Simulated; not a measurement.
An input:

```yaml
crystal:
  lattice:
    - [-1.5020533995, 1.5020533995, 1.5020533995]
    - [1.5020533995, -1.5020533995, 1.5020533995]
    - [1.5020533995, 1.5020533995, -1.5020533995]
  atoms:
    - { symbol: Si, position: [0.0, 0.0, 0.0] }
hamiltonian:
  xc: r2scan
  pseudopotentials:
    kind: paw
    paw:
      Si: "pseudopotentials/Si.paw"
basis:
  ecutwfc: 500
  fft_grid_basis: typed
kpoints:
  mp_grid: { grid: [16, 16, 16], shift: [0, 0, 0] }
magnetization:
  spin_polarized: false
scf:
  occupations: { method: fermi_dirac, width: 0.1 }
  lower_state_search: "off"
output:
  stress: true
  write_density: true
  write_potential: true
  elf: true
  volumetric_format: npy
```

and its output:

```
Engine: dft, x86_64-unknown-linux-gnu
Pseudopotentials: kind: paw
Pseudopotential: Si, paw, valence charge 4, recommended cutoff 500 eV (meta_gga) 
Functional definition: r2SCAN
  parameter k0 = 0.174
  parameter k1 = 0.065
  parameter a1 = 4.9479
  exchange = r2scan_x(k0 = k0, k1 = k1, a1 = a1)
  correlation = r2scan_c
Crystal: 1 atoms, lattice volume = 13.556 Å³
Basis set: ecut = 500 eV, 321 PW (Γ), exchange–correlation on 80×80×80 points (64 copies of the dense FFT grid, shifted against one another)
Bands: 6, of which v1, the nominal top of the filled ones, is band 2 counted from 1 (1 counted from 0)
Symmetry: 48 space group operations
Space group: Im-3m (ITA 229), of the structure as read, at distance tolerance 2.4e-5 Å
k-points: 145 of 4096
Non-local potential: Si, projectors of the file, l = 0: 2, l = 1: 2, l = 2: 2
PAW form: soft (Blöchl's): semilocal exchange-correlation on the pseudo side does not see the compensation charge
PAW frozen core: Si, regenerated for the run's functional (the file was generated under x = pbe(κ = 0.804, μ = 0.2195149727645171), c = pbe(β = 0.06672455060314922))
PAW one-centre angular grid: Si, 302 points (default); XC on 160 Gauss nodes
Initial density: superposition of atomic densities (neutral atoms: chi_scale 0, normalization atom), corrected by the library's trained network
Initial wavefunctions: pseudopotential atomic-orbital guess
Functional: x = r2scan, c = r2scan; τ floored in thin density (d = 2e-4 eV/Å³)
SCF iter   1: F=-638.331553 eV  HF=-638.325900 eV  |F-HF|=5.65e-3  |Δ(HF+E_count)|=         —  Δρ=5.76e-3  dr2=4.39e-3  dr2_τ=5.32e-3  ethr=1.77e-3  ⟨swp⟩=5.3  Hψ=8437  notcnv=0
SCF iter   2: F=-638.331817 eV  HF=-638.332019 eV  |F-HF|=2.02e-4  |Δ(HF+E_count)|=   6.12e-3  Δρ=3.38e-3  dr2=1.52e-3  dr2_τ=2.35e-6  ethr=1.10e-4  ⟨swp⟩=2.9  Hψ=2700  notcnv=0  defer=23
SCF iter   3: F=-638.331837 eV  HF=-638.331849 eV  |F-HF|=1.20e-5  |Δ(HF+E_count)|=   1.70e-4  Δρ=8.83e-4  dr2=1.01e-4  dr2_τ=1.04e-6  ethr=3.79e-5  ⟨swp⟩=1.0  Hψ=845  notcnv=0  defer=23
SCF iter   4: F=-638.331840 eV  HF=-638.331840 eV  |F-HF|=4.12e-7  |Δ(HF+E_count)|=   9.34e-6  Δρ=2.20e-4  dr2=5.99e-6  dr2_τ=3.24e-8  ethr=2.53e-6  ⟨swp⟩=1.0  Hψ=845  notcnv=0  defer=23
SCF iter   5: F=-638.331840 eV  HF=-638.331840 eV  |F-HF|=1.14e-8  |Δ(HF+E_count)|=   3.49e-7  Δρ=3.33e-5  dr2=1.24e-7  dr2_τ=6.26e-10  ethr=1.50e-7  ⟨swp⟩=1.0  Hψ=845  notcnv=0  defer=23
SCF iter   6: F=-638.331840 eV  HF=-638.331840 eV  |F-HF|=6.76e-10  |Δ(HF+E_count)|=   1.77e-8  Δρ=5.05e-6  dr2=2.54e-9  dr2_τ=1.65e-11  ethr=2.50e-9  ⟨swp⟩=7.5  Hψ=4216  notcnv=0
SCF 1 converged in 6 iterations: F = -638.331840 eV  dr2 = 2.54e-9
SCF converged after 6 iterations
Free energy (F): -638.331840 eV
Harris-Foulkes:  -638.331840 eV  (|F-HF|=6.76e-10)
Internal energy: -638.315223 eV  (E = F + TS)
E sigma→0 (E₀):  -638.323531 eV
Entropy (-TS):   -0.016617 eV (-16.617 meV/atom)
Fermi energy:    11.556427 eV
--- Per-component energies (eV) ---
  E_band       = 21.532265
  E_kinetic    = 42.378487
  E_local      = 5.946200  (includes V_loc(G=0)·N_el)
  E_nonlocal   = 24.346356
  E_hartree    = 0.262455
  E_xc         = -52.650868
  E_vxc        = -52.015059  (∫ρ·V_xc dr)
  E_paw        = -518.969338  (= ΣΔE_a)
  E_vpaw       = -1.986433  (= ΣTr[D̂ρ^β])
  E_aug_tail   = 0.000005  (compensation charges beyond the density's cutoff)
  E_vtau       = 2.337817  (kinetic-family band-sum trace: ∫τ·v_τ [+ j·A + Jᵃ·Aᵃ] dr)
  E_ewald      = -139.552087
  E_core_change = -0.076433  (= ΣΔE_core)
  E_smearing   = -0.016617  (= −TS)
  E_closure    = -0.000000  (closes the sum)
  Σ components = -638.331840   (vs F -638.331840, Δ=0.00e0)
--- Stress (GPa, compression-positive) ---
        4.398031      -0.000000      -0.000000
       -0.000000       4.398031      -0.000000
        0.000000      -0.000000       4.398031
  P = ⅓ Tr σ = 4.3980 GPa (43.980 kbar)
--- Band table (eV; the first three rows and the last of 145) ---
  k-point 0: bands = ["-4.3225", "24.9499", "24.9499", "24.9499", "25.1897", "25.1897"]
  k-point 1: bands = ["-4.1885", "22.8832", "23.3987", "24.7084", "24.7308", "26.4134"]
  k-point 2: bands = ["-3.7869", "20.0863", "21.9553", "23.7081", "24.0664", "26.2758"]
  k-point 144: bands = ["11.0049", "11.0049", "11.0049", "13.6381", "13.6381", "14.0585"]
```

Launched by

```sh
dft run input.yaml --threads 1 --pin off --max-ram 3584MiB --backend cpu --events-out ev --progress --plain --runs-dir out
```

On 1 thread of Intel(R) Xeon(R) Platinum 8259CL CPU @ 2.50GHz (Skylake/Cascade Lake) (shared host) this took about 4.7 s of wall time and 4.7 s of CPU time.
